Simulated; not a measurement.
**CoN: the lowest state among those tried**

The cell (2 atoms) is CoN as a test cell of our own (not relaxed).

```
CELL_PARAMETERS angstrom
0.00000 2.15000 2.15000
2.15000 0.00000 2.15000
2.15000 2.15000 0.00000
ATOMIC_POSITIONS crystal
Co 0.00000 0.00000 0.00000
N 0.50800 0.50000 0.50000
```

Numbers behind element symbols give the atom's place in this list.

All numbers below come from DFT, r2SCAN, PAW (an earlier, harder data set), plane waves, scalar-relativistic (development build ahead of 0.2.0).

| Setting | Value |
| --- | --- |
| Plane-wave cutoff | 1400 eV |
| k-point mesh | 2×2×2 (shift 0.5 0.5 0.5) |
| Occupations | Fermi–Dirac smearing, 0.1 eV |
| Valence electrons | 22 |

The total moment includes the space between the atomic spheres.

Each run is a relaxation from this cell; energies and moments are those at its end, and iterations are summed over the ionic steps. The runs can end in different geometries, so their energies differ by more than the electronic state.

The mesh is coarse, so energy differences (and at times their sign) aren't converged.

Only collinear orders within this cell were tried; the true ground state may need a larger cell.

The default search lets the program follow hints of a lower state (another filling of open shells, a soft direction), where it sees any. The standard search can try other orders and fillings too, with no guarantee of the lowest state. With a search on, the program may also reshape the start on open shells. Ends within 0.2 meV/atom and 0.1 μB count as one state.

Question: The cell was converged 11 times from various starts and settings. Describe the lowest state found.

Answer: Non-magnetic (no spin polarisation). It was reached from: default search for lower states [spin off].

Question: Start: standard search for lower states [Co1 2.00 μB]. Give the end state and its height above the lowest.

Answer: It converges in 232 iterations to a state 71.2 meV/atom above the lowest: spin-polarised, site moments Co1 0.94 μB, total 1.00 μB per cell.

Timing: 3 timed runs behind this (inputs of 2 atoms) took 10 to 42 s of wall time each, on 2 threads (processor not recorded).
